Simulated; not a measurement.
Method: DFT PBE, scalar-relativistic, plane waves, PAW. All cells share a 420 eV cutoff and Γ-centred k meshes spaced about 0.3 Å⁻¹ or finer (0.25 for metals, 2π included). No spin polarisation in the final relaxations.

All energies are static (0 K, no zero-point motion). All come from trial cells, and lower structures may exist.

Question: Which of these relaxed structures of Sb2Se5 is the lowest in energy?
A.

```
CELL_PARAMETERS angstrom
2.09471 1.20938 12.02140
-2.09471 1.20938 12.02140
0.00000 -2.41877 12.02140
ATOMIC_POSITIONS crystal
Sb 0.07688 0.07688 0.07688
Sb 0.92312 0.92312 0.92312
Se 0.20910 0.20910 0.20910
Se 0.79090 0.79090 0.79090
Se 0.36908 0.36908 0.36908
Se 0.63092 0.63092 0.63092
Se 0.50000 0.50000 0.50000
```

B.

```
CELL_PARAMETERS angstrom
7.91805 -2.05876 0.00000
7.91805 2.05876 0.00000
-1.43290 0.00000 5.81963
ATOMIC_POSITIONS crystal
Sb 0.13999 0.13999 0.40976
Sb 0.86001 0.86001 0.59024
Se 0.00000 0.00000 0.00000
Se 0.55926 0.55926 0.66265
Se 0.44074 0.44074 0.33735
Se 0.28235 0.28235 0.78950
Se 0.71765 0.71765 0.21050
```

C.

```
CELL_PARAMETERS angstrom
6.93754 -1.89729 0.00000
6.93754 1.89729 0.00000
-6.60028 0.00000 10.13044
ATOMIC_POSITIONS crystal
Sb 0.17221 0.17221 0.79667
Sb 0.82779 0.82779 0.20333
Se 0.16101 0.16101 0.57156
Se 0.83899 0.83899 0.42844
Se 0.50000 0.50000 0.50000
Se 0.17236 0.17236 0.08804
Se 0.82764 0.82764 0.91196
```

D.

```
CELL_PARAMETERS angstrom
3.97743 0.00000 0.00000
-1.98872 3.44456 0.00000
0.00000 0.00000 15.80885
ATOMIC_POSITIONS crystal
Sb 0.66667 0.33333 0.87755
Sb 0.33333 0.66667 0.12245
Se 0.00000 0.00000 0.43079
Se 0.00000 0.00000 0.56921
Se 0.33333 0.66667 0.77650
Se 0.66667 0.33333 0.22350
Se 0.00000 0.00000 0.00000
```

Answer: C. It has space group C2/m (No. 12); the next, D, with space group P-3m1 (No. 164), lies 55 meV/atom higher. Counting Se atoms around Sb (those within 1.25 times the shortest such distance or 1.15 times the sum of covalent radii), the lowest has Sb 3 and the next has Sb 6. The next holds Se–Se pairs (shortest 2.19 Å); in the lowest the shortest Se–Se distance is 2.69 Å, near bonding range too.

No dispersion correction is applied, so the spacing and binding between layers, chains or molecules are poorly described (C2/m at 38.1 Å³/atom, P-3m1, R-3m), and this can change margins and order among such cells. Spin–orbit coupling, which can matter for Sb, is left out. Cells relaxed within their symmetry can be saddle points. Some structure types and database cells were kept out of the candidates from the start, so a known form may be missing.

Time and hardware: 8 of the runs behind this (PBE cell relaxation; inputs of 7 atoms) needed 14 s to 11 min of wall time each (median 90 s), on one thread of Intel Xeon 6975P-C (Granite Rapids). Launch command: `dft run input.yaml --threads 1 --pin off --max-ram 2560MiB --backend cpu --events-out ev --progress --plain --runs-dir out`. The hosts were shared with other jobs. The program was a development build.
